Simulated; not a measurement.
An input:

```yaml
crystal:
  lattice:
    - [0.0, 1.9360622002, 1.9360622002]
    - [1.9360622002, 0.0, 1.9360622002]
    - [1.9360622002, 1.9360622002, 0.0]
  atoms:
    - { symbol: Ir, position: [0.0, 0.0, 0.0] }
hamiltonian:
  xc: pbe
  pseudopotentials:
    kind: paw
    paw:
      Ir: "pseudopotentials/Ir.paw"
basis:
  ecutwfc: 420
  fft_grid_basis: typed
kpoints:
  mp_grid: { grid: [14, 14, 14], shift: [0, 0, 0] }
magnetization:
  spin_polarized: false
scf:
  occupations: { method: cold, width: 1.0 }
  lower_state_search: "off"
output:
  stress: true
  write_density: true
  write_potential: true
  elf: true
  volumetric_format: npy
```

Output

```
Engine: dft, x86_64-unknown-linux-gnu
Pseudopotentials: kind: paw
Pseudopotential: Ir, paw, valence charge 17, recommended cutoff 420 eV (normal) 
Functional definition: PBE
  parameter kappa = 0.804
  parameter beta = 0.06672455060314922
  exchange = pbe_x(kappa = kappa, mu = beta*pi^2/3)
  correlation = pbe_c(beta = beta)
Crystal: 1 atoms, lattice volume = 14.514 Å³
Basis set: ecut = 420 eV, 283 PW (Γ)
Bands: 13, of which v1, the nominal top of the filled ones, is band 9 counted from 1 (8 counted from 0)
Symmetry: 48 space group operations
Space group: Fm-3m (ITA 225), of the structure as read, at distance tolerance 2.4e-5 Å
k-points: 104 of 2744
Non-local potential: Ir, projectors of the file, l = 0: 3, l = 1: 2, l = 2: 2, l = 3: 1
PAW form: soft (Blöchl's): semilocal exchange-correlation on the pseudo side does not see the compensation charge
PAW one-centre angular grid: Ir, 590 points (default); XC on 64 Gauss nodes
Initial density: superposition of atomic densities (neutral atoms: chi_scale 0, normalization atom), corrected by the library's trained network
Initial wavefunctions: pseudopotential atomic-orbital guess
Functional: x = pbe(κ = 0.804, μ = 0.2195149727645171), c = pbe(β = 0.06672455060314922)
SCF iter   1: F=—  HF=-11935.310545 eV  |F-HF|=—  |Δ(HF+E_count)|=         —  Δρ=3.94e-3  dr2=3.11e-4  ethr=1.77e-3  ⟨swp⟩=5.0  Hψ=6620  notcnv=0
SCF iter   2: F=—  HF=-11935.311086 eV  |F-HF|=—  |Δ(HF+E_count)|=   5.41e-4  S|Δr|=    0.00e0  Δρ=2.06e-3  dr2=9.13e-5  ethr=1.83e-6  ⟨swp⟩=2.6  Hψ=3039  notcnv=0
SCF iter   3: F=—  HF=-11935.311393 eV  |F-HF|=—  |Δ(HF+E_count)|=   3.07e-4  S|Δr|=    0.00e0  Δρ=3.82e-4  dr2=2.07e-5  ethr=5.37e-7  ⟨swp⟩=2.0  Hψ=1841  notcnv=0
SCF iter   4: F=—  HF=-11935.311386 eV  |F-HF|=—  |Δ(HF+E_count)|=   6.57e-6  S|Δr|=    0.00e0  Δρ=1.32e-4  dr2=2.18e-6  ethr=1.22e-7  ⟨swp⟩=2.4  Hψ=1823  notcnv=0
SCF iter   5: F=-11935.311385 eV  HF=-11935.311385 eV  |F-HF|=2.87e-8  |Δ(HF+E_count)|=   6.89e-7  S|Δr|=    0.00e0  Δρ=2.27e-5  dr2=5.33e-8  ethr=5.88e-10  ⟨swp⟩=5.8  Hψ=7623  notcnv=0
SCF 1 converged in 5 iterations: F = -11935.311385 eV  dr2 = 5.33e-8
SCF converged after 5 iterations
Stability not checked: this state was not tested for a lower state beside it, because cold or Methfessel-Paxton smearing, or corrected tetrahedra, fill the levels in a way that the test cannot read (fill_not_monotonic; see scf.lower_state_search)
Free energy (F): -11935.311385 eV
Harris-Foulkes:  -11935.311385 eV  (|F-HF|=2.87e-8)
Internal energy: -11935.322106 eV  (E = F + TS)
E sigma→0 (E₀):  -11935.314959 eV
Entropy (-TS):   0.010721 eV (10.721 meV/atom)
Fermi energy:    24.929092 eV
--- Per-component energies (eV) ---
  E_band       = -94.456102
  E_kinetic    = 622.320185
  E_local      = -1092.917122  (includes V_loc(G=0)·N_el)
  E_nonlocal   = 72.518486
  E_hartree    = 417.633652
  E_xc         = -267.811817
  E_vxc        = -299.889051  (∫ρ·V_xc dr)
  E_paw        = -9223.315636  (= ΣΔE_a)
  E_vpaw       = -231.747896  (= ΣTr[D̂ρ^β])
  E_aug_tail   = 0.000054  (compensation charges beyond the density's cutoff)
  E_ewald      = -2463.749906
  E_smearing   = 0.010721  (= −TS)
  E_closure    = 0.000000  (closes the sum)
  Σ components = -11935.311385   (vs F -11935.311385, Δ=0.00e0)
--- Stress (GPa, compression-positive) ---
       -0.532077       0.000000       0.000000
        0.000000      -0.532077      -0.000000
        0.000000      -0.000000      -0.532077
  P = ⅓ Tr σ = -0.5321 GPa (-5.321 kbar)
--- Band table (eV; the first three rows and the last of 104) ---
  k-point 0: bands = ["-67.7978", "-24.3051", "-24.3051", "-24.3051", "14.1517", "21.2648", "21.2648", "21.2648", "23.8500", "23.8500", "38.6833", "44.0509", "44.0509"]
  k-point 1: bands = ["-67.7949", "-24.3421", "-24.3102", "-24.3102", "14.3732", "21.1493", "21.3584", "21.3584", "23.7906", "23.7906", "39.0602", "43.0588", "44.4159"]
  k-point 2: bands = ["-67.7868", "-24.4450", "-24.3245", "-24.3245", "14.9984", "20.8854", "21.5758", "21.5758", "23.6979", "23.6979", "40.0149", "41.2724", "45.4615"]
  k-point 103: bands = ["-67.7200", "-24.8274", "-24.7357", "-24.5794", "18.8533", "19.6884", "20.9968", "23.4357", "26.4317", "32.9700", "32.9750", "34.6192", "37.9978"]
```

Launched by

```sh
dft run input.yaml --threads 1 --pin off --max-ram 3584MiB --backend cpu --events-out ev --progress --plain --runs-dir out
```

On 1 thread of Intel(R) Xeon(R) Platinum 8259CL CPU @ 2.50GHz (Skylake/Cascade Lake) (shared host) this took about 2.2 s of wall time and 2.2 s of CPU time.
